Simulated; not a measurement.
All numbers below come from DFT PBE, scalar-relativistic, plane waves, PAW. All cells share a 420 eV cutoff and Γ-centred k meshes spaced at most about 0.3 Å⁻¹ (about 0.25 or finer for metals, 2π included). No spin polarisation.

Each guess is relaxed in cell and atoms at zero pressure, on a coarse mesh first where it starts far from rest and then on a converged one. The steps can't lower the symmetry of the start, but it can rise. Energies are static (0 K, no zero-point motion).

Two unrelaxed guesses for Ta2P3Au:

A.

```
Ta P Au
1.0
     3.40111    0.00000    0.00000
    -1.70055    2.94545    0.00000
     0.00000    0.00000   19.60416
Ta P Au
4 6 2
Direct
  0.33333 0.66667 0.42751
  0.66667 0.33333 0.92751
  0.33333 0.66667 0.07249
  0.66667 0.33333 0.57249
  0.66667 0.33333 0.36492
  0.33333 0.66667 0.86492
  0.33333 0.66667 0.63508
  0.66667 0.33333 0.13508
  0.00000 0.00000 0.50000
  0.00000 0.00000 0.00000
  0.00000 0.00000 0.75000
  0.00000 0.00000 0.25000
```

B.

```
Ta P Au
1.0
     6.12070    0.00000    0.00000
    -3.06035    5.30068    0.00000
     0.00000    0.00000    3.37884
Ta P Au
2 3 1
Cartesian
  0.0000 3.5338 0.0000
  3.0604 1.7669 0.0000
  3.0604 0.0000 1.6894
  1.5302 2.6503 1.6894
  -1.5302 2.6503 1.6894
  0.0000 0.0000 0.0000
```

Question: Where do they end, and which end is lower?

Answer: A ends lower, by 98 meV/atom. A: P6_3/mmc at 16.4 Å³/atom → P6_3/mmc at 17.5 Å³/atom; B: P6/mmm at 18.3 Å³/atom → P6/mmm at 16.5 Å³/atom. Counting P atoms around Au and Ta (those within 1.25 times the shortest such distance or 1.15 times the sum of covalent radii, 1.27 where that leaves under three; the shortest distance is added where it exceeds 1.18 times the sum of covalent radii), the end of A has Ta 6, Au 6 and the end of B has Ta 6, Au 12 from 3.3 Å. End of A. Conventional cell: a = 3.503 Å, c = 19.714 Å. Ta is surrounded by 6 P at 2.46–2.59 Å; P on a site of symmetry 3m has 3 Ta at 2.59 Å and 3 Au at 2.77 Å; around Au lie 6 P at 2.77 Å; 1 more site not described. End of B. Conventional cell: a = 5.236 Å, c = 4.169 Å. Ta is surrounded by 6 P at 2.57 Å, 3 Ta at 3.02 Å and 3 Au at 3.02 Å; P has 4 Ta at 2.57 Å, 4 P at 2.62 Å and 4 Au at 3.35 Å; around Au lie 6 Ta at 3.02 Å and 12 P at 3.35 Å.

Ends held by symmetry can be saddle points. Neither end is the lowest form computed: that has space group P-4m2 (No. 115) and lies 238 meV/atom below the better end. These runs have no spin–orbit coupling, which can matter for Au and Ta. Some candidate types were left out of the draw beforehand, so a known form may be missing.
